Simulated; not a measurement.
**PdPt$_{2}$S$_{6}$ (R-3) at 2 levels of theory**

One geometry, relaxed with PBE; plane waves with PAW potentials, scalar-relativistic. No spin polarisation. Gaps are the least over mesh and band path; pressure is positive in compression.

```yaml
crystal:
  lattice:
    - [3.09172, 1.78500, 6.45154]
    - [-3.09172, 1.78500, 6.45154]
    - [0.00000, -3.57001, 6.45154]
  atoms:
    - { symbol: Pd, position: [0.50000, 0.50000, 0.50000] }
    - { symbol: Pt, position: [0.83332, 0.83332, 0.83332] }
    - { symbol: Pt, position: [0.16668, 0.16668, 0.16668] }
    - { symbol: S, position: [0.89735, 0.56370, 0.22994] }
    - { symbol: S, position: [0.22994, 0.89735, 0.56370] }
    - { symbol: S, position: [0.56370, 0.22994, 0.89735] }
    - { symbol: S, position: [0.10265, 0.43630, 0.77006] }
    - { symbol: S, position: [0.43630, 0.77006, 0.10265] }
    - { symbol: S, position: [0.77006, 0.10265, 0.43630] }
```

| level | cutoff (eV) | k mesh | gap (eV) | pressure (GPa) |
| --- | --- | --- | --- | --- |
| PBE | 420 | 6×6×6 | 1.24 | 0.0 |

Question: What comes out on the same cell with r2SCAN?

Answer:
```json
{"level": "r2SCAN", "cutoff (eV)": "500", "k mesh": "6×6×6", "gap (eV)": "1.42", "pressure (GPa)": "-1.9"}
```

Spin-orbit coupling matters for the bands of heavy elements and is left out. The cell holds layers, chains or molecules and no dispersion correction was added, so their binding is poorly described.

The cell was found from a structure generator's guess, not taken from experiment.

Wall times with 9 atoms in the input, where recorded: PBE cell relaxation, 66 s; PBE single point, 4.1 min; r2SCAN single point, 6.2 min. They ran on one thread of Intel Xeon Platinum 8259CL (Skylake/Cascade Lake). Launch command: `dft run input.yaml --threads 1 --pin off --max-ram 2560MiB --backend cpu --events-out ev --progress --plain --runs-dir out`. This isn't a like-for-like benchmark. The hosts were shared, and the program was a development build.
